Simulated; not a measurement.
Ir, dhcp: geometry optimisation

The calculation used DFT, BLYP, plane waves (420 eV) with PAW, scalar-relativistic. The PAW files were generated under PBE, with cores re-solved for the functional.

k-point mesh 13×13×4, Fermi-Dirac smearing 0.1 eV, no spin polarisation. Cell and atoms relax.

Starting structure:

```yaml
crystal:
  lattice:
    - [2.71486, 0.00000, 0.00000]
    - [-1.35743, 2.35114, 0.00000]
    - [0.00000, 0.00000, 8.86674]
  atoms:
    - { symbol: Ir, position: [0.00000, 0.00000, 0.00000] }
    - { symbol: Ir, position: [0.00000, 0.00000, 0.50000] }
    - { symbol: Ir, position: [0.33333, 0.66667, 0.25000] }
    - { symbol: Ir, position: [0.66667, 0.33333, 0.75000] }
```

**Question.** What cell does the relaxation end in?

**Answer.** P6_3/mmc with a = 2.786 Å, c = 9.102 Å (c/a = 3.268); 15.29 Å³ per atom against 14.15 at the start (8.1 %).

**Question.** How much energy does the relaxation gain?

**Answer.** 90.5 meV per atom.

The BLYP relaxation behind this (4 atoms in its input) took 21 s on 2 threads of Arm Neoverse V1. The host was shared with other jobs. The program was a development build.
